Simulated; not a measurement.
ScS₄: a bulk modulus from differences

The cell was found from a proposed guess, not taken from experiment.

Theory: DFT PBE, scalar-relativistic, plane waves, PAW. Cutoff 420 eV, Γ-centred 6×6×6 mesh (10-atom cell), Gaussian smearing of 0.10 eV, no spin polarisation.

```yaml
crystal:
  lattice:
    - [5.56809, 0.00000, 0.00000]
    - [0.00000, 5.56809, 0.00000]
    - [0.00000, 0.00000, 7.17491]
  atoms:
    - { symbol: Sc, position: [0.50000, 0.50000, 0.00000] }
    - { symbol: Sc, position: [0.00000, 0.00000, 0.00000] }
    - { symbol: S, position: [0.86904, 0.36904, 0.22091] }
    - { symbol: S, position: [0.13096, 0.63096, 0.22091] }
    - { symbol: S, position: [0.86904, 0.63096, 0.77909] }
    - { symbol: S, position: [0.13096, 0.36904, 0.77909] }
    - { symbol: S, position: [0.63096, 0.13096, 0.77909] }
    - { symbol: S, position: [0.36904, 0.86904, 0.77909] }
    - { symbol: S, position: [0.36904, 0.13096, 0.22091] }
    - { symbol: S, position: [0.63096, 0.86904, 0.22091] }
```

The cell was set to several volumes, with shape and atoms relaxed at each where symmetry leaves them free. Pressure is positive in compression, and energies count from the lowest row. No row has a gap on its mesh.

```
row  V (Å³/atom)  P (GPa)  ΔE (meV/atom)
  1       19.575     2.25           12.2
  2       20.243     1.24            5.2
  3       20.910        ?              ?
  4       21.577     0.13            0.3
  5       22.245     0.00            0.0
  6       22.912    -0.13            0.2
  7       23.579    -0.17            0.7
  8       24.469    -0.24            1.3
```

Problem. Find B = −V·ΔP/ΔV from rows 4 and 6 and from rows 1 and 2, and from the two its slope B′ and its value B0 at zero pressure.

Solution. Rows 4 and 6 give −(21.577 + 22.912)/2 × (-0.13 − (0.13))/(22.912 − 21.577) = 4.3 GPa at a mean pressure of 0.00 GPa. Rows 1 and 2 give −(19.575 + 20.243)/2 × (1.24 − (2.25))/(20.243 − 19.575) = 30.1 GPa at a mean pressure of 1.75 GPa. So B′ = (30.1 − 4.3)/(1.75 − (0.00)) = 14.74 and B0 = 4.3 − 14.74 × (0.00) = 4.3 GPa. A third-order Birch–Murnaghan fit to all the energies gives B0 = 6.0 GPa and B′ = 24.2.

Problem. Estimate the pressure and energy of row 3.

Solution. From row 5, V0 = 22.245 × (1 + (0.00)/4.3) = 22.245 Å³/atom. Murnaghan's form P = (B0/B′)·[(V0/V)^B′ − 1] gives (4.3/14.74) × [(22.245/20.910)^14.74 − 1] = 0.43 GPa; the computed pressure is 0.52 GPa, so the estimate is off by -0.09 GPa. The work of compression from row 4, with the mean of the two pressures, gives ΔE = 0.3 + (0.43 + 0.13)/2 × (21.577 − 20.910)/160.2 × 1000 = 1.5 meV/atom (1 eV/Å³ = 160.2 GPa); the computed value is 1.7 meV/atom.

No dispersion correction is applied, so the spacing and binding between layers, chains or molecules are poorly described. All volumes keep the k mesh of the relaxed cell. A later test with randomly moved atoms came back to the same energy, though modes that don't fit the test's cell weren't probed.

Wall times with 10 atoms in the input, where recorded: PBE fixed-volume relaxation (7 runs), 83 s to 2.1 min each; PBE cell relaxation (2 runs), 30 s to 3.1 min each. They ran on one thread of AMD EPYC 7R43 (Zen 3). Launch command: `dft run input.yaml --threads 1 --pin off --max-ram 2560MiB --backend cpu --events-out ev --progress --plain --runs-dir out`. The times give a sense of scale, and aren't a controlled comparison. The hosts were shared, and the program was a development build.
